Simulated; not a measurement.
Self-consistent states of PaO₂ in the fluorite structure

Computed with an electronic-structure code (plane waves, PAW): PBE+U, U_eff = 4.0 eV (Dudarev form) on Pa f, fully localised double counting, scalar-relativistic datasets, 420 eV, PAW set soft_2, 6×6×6 mesh, Gaussian smearing of 0.05 eV.

```yaml
crystal:
  lattice:
    - [0.00000, 2.75250, 2.75250]
    - [2.75250, 0.00000, 2.75250]
    - [2.75250, 2.75250, 0.00000]
  atoms:
    - { symbol: Pa, position: [0.00000, 0.00000, 0.00000] }
    - { symbol: O, position: [0.25000, 0.25000, 0.25000] }
    - { symbol: O, position: [0.75000, 0.75000, 0.75000] }
```

The structure type is one reported for this compound, at the reported volume.

Cell and atoms stay fixed, and the cell was started in 11 ways, without spin–orbit coupling. The starts were built for 1 f electron on Pa, a formal count that the converged states needn't keep. Starting moments of the plain starts: Pa1 1.00 μB (atoms counted from 1).

How many distinct unconstrained states are reached, over what range, and what is the lowest like? The starts that converged:
- ferromagnetic start, free, natural orbitals of the symmetric run filled by rank
- total moment locked, 0.75 μB per cell (constrained)
- total moment locked at zero, no site moments, 0.00 μB per cell (constrained)
- total moment held at first, then free, 0.50 μB per cell
- ferromagnetic start, free, default search
- site moments held at Pa1 0.85 μB (constrained)
- ferromagnetic start, free, symmetry kept, no search
- site moments held at Pa1 0.49 μB (constrained)
- total moment locked, 0.50 μB per cell (constrained)
- total moment locked, 0.90 μB per cell (constrained)
- no spin polarisation

3 distinct free states (told apart by 2 meV/atom, or by moments or gap), the highest 259.4 meV/atom up. The lowest has a gap of 1.59 eV and a whole-number cell moment of 1 μB, as a collinear insulator must have; it came from: ferromagnetic start, free, default search.

Energies count from the lowest free state found; constrained states (a lock kept on the moments, or spin off) can lie above or below free ones. A natural orbital (eigenvector of a shell's occupation matrix) is counted as filled above 0.75 (0.9 in a metal) and as partly filled from 0.35 up to that; ↑ and ↓ are the spin channels.

```csv
state,reached from,ΔE (meV/atom),gap (eV),P (GPa),cell spin moment (μB),site spin moments (μB),shell filling,Hubbard energy (eV/cell),flags
1,"ferromagnetic start, free, default search",0.0,1.59,9.1,1.00,Pa 0.82,"Pa 1↑ 0↓, 1.65 e",1.28,–
2,"ferromagnetic start, free, natural orbitals of the symmetric run filled by rank",26.1,0.88,8.5,1.00,Pa 0.81,"Pa 1↑ 0↓, 1.65 e",1.32,–
3,site moments held at Pa1 0.85 μB (constrained),27.9,0.91,–,1.00,Pa 0.85,"Pa 1↑ 0↓, 1.65 e",1.31,–
4,"total moment locked, 0.90 μB per cell (constrained)",51.2,metal,7.5,0.90,Pa 0.76,"Pa 1↑ 0↓, 1.65 e",1.43,–
5,"total moment locked, 0.75 μB per cell (constrained)",95.1,metal,6.2,0.75,Pa 0.67,"Pa 0↑(+1 partly) 0↓, 1.65 e",1.62,–
6,"total moment held at first, then free, 0.50 μB per cell; ferromagnetic start, free, symmetry kept, no search",259.4,metal,1.7,1.00,Pa 0.75,"Pa 0↑(+3 partly) 0↓, 1.66 e",2.49,–
7,site moments held at Pa1 0.49 μB (constrained),287.6,metal,–,0.72,Pa 0.49,"Pa 0↑ 0↓, 1.62 e",2.59,–
8,"total moment locked, 0.50 μB per cell (constrained)",297.1,metal,-1.3,0.50,Pa 0.39,"Pa 0↑ 0↓, 1.61 e",2.64,–
9,no spin polarisation,315.7,metal,-2.2,0.00,under 0.05,"Pa 0 filled in each spin, 1.61 e",2.72,–
10,"total moment locked at zero, no site moments, 0.00 μB per cell (constrained)",315.7,metal,-2.2,0.00,under 0.05,"Pa 0↑ 0↓, 1.61 e",2.72,–
```

Natural occupations of the lowest free state (state 1): Pa1 spin up: 0.04 0.04 0.04 0.05 0.05 0.12 0.98; Pa1 spin down: 0.03 0.04 0.04 0.04 0.04 0.04 0.11. Since all bands are wholly filled or empty, the fractional occupations (0.11, 0.12) come from mixing of the shell with the neighbours' orbitals (covalency), not from partly filled bands. The Hubbard potential on a natural orbital is U(½ − λ), so on Pa1 an orbital at λ = 0.98 is pushed 3.5 eV below one at λ = 0.12 of the same spin (U × 0.86). The gap is 1.59 eV; it is smaller, since bands have width and a band edge can belong to other orbitals than these.

State 2 lies 26.1 meV/atom higher, or 0.078 eV per cell. It has a gap of 0.88 eV and a whole-number cell moment of 1 μB, as a collinear insulator must have; natural occupations Pa1 spin up: 0.04 0.04 0.04 0.05 0.05 0.12 0.97; Pa1 spin down: 0.03 0.03 0.03 0.04 0.04 0.04 0.11. Both fill the same number of orbitals in each spin, so they differ in which orbitals are filled. With J = 0 the Hubbard energy is (U/2) Σ λ(1 − λ), a penalty on fractional natural occupations. The sums Σ λ(1 − λ) over the cell's shells are 0.64 for state 1 and 0.66 for state 2, which at U/2 = 2.00 eV give 1.28 and 1.32 eV per cell. The two differ by 0.03 eV, within U times the program's tolerance on the occupations (0.008), so the energy difference isn't parted into terms.

State 6 lies 259.4 meV/atom higher, or 0.78 eV per cell. It has no gap on the mesh (a metal), yet a whole-number cell moment of 1 μB, as a half-metal would have; natural occupations Pa1 spin up: 0.04 0.04 0.04 0.14 0.35 0.35 0.35; Pa1 spin down: 0.04 0.04 0.04 0.04 0.04 0.04 0.11. State 6 spreads its shell electrons over partly filled bands where state 1 fills whole orbitals. Its Hubbard energy is 2.49 eV per cell, against 1.28 eV in state 1. Of the difference of 0.78 eV per cell, the Hubbard term gives 1.20 eV and all other terms -0.42 eV, so the Hubbard term alone decides the order: the other terms favour state 6.

The run from atoms that was held to its symmetry (48 operations, no search for lower states) ended 259.4 meV/atom above the lowest state, which was reached only by runs with 2 or fewer.

With one Pa ion in the cell, Pa moments can't oppose each other.

In the lowest free state the fixed cell carries a pressure of 9.1 GPa (the cell is smaller than this level of theory would relax to); relaxing would change energies and could change the order of close states.

Other starts might reach a lower state still. For metallic states the mesh is coarse, so energy differences carry some meV/atom. Spin–orbit coupling is left out, although for these shells it is strong enough to reorder states. U is one value of a scan, not fitted to this compound, so the states needn't resemble the real material's. Stress under a held lock on site moments or directions isn't converged. Gaps are Kohn–Sham gaps over the k-mesh alone and may be smaller between its points. Site moments are integrated in small spheres and here fall short of the shell's N↑ − N↓.

Run times: 11 timed runs behind this (inputs of 3 atoms) needed 1.3 to 78 s of wall time each (median 3.3 s), on 2 threads of Intel Xeon 6975P-C (Granite Rapids). Launch command: `dft run input.yaml --threads 2 --pin off --max-ram 3072MiB --backend cpu --events-out ev --progress --plain --runs-dir out`. The hosts were shared, and the program was a development build.
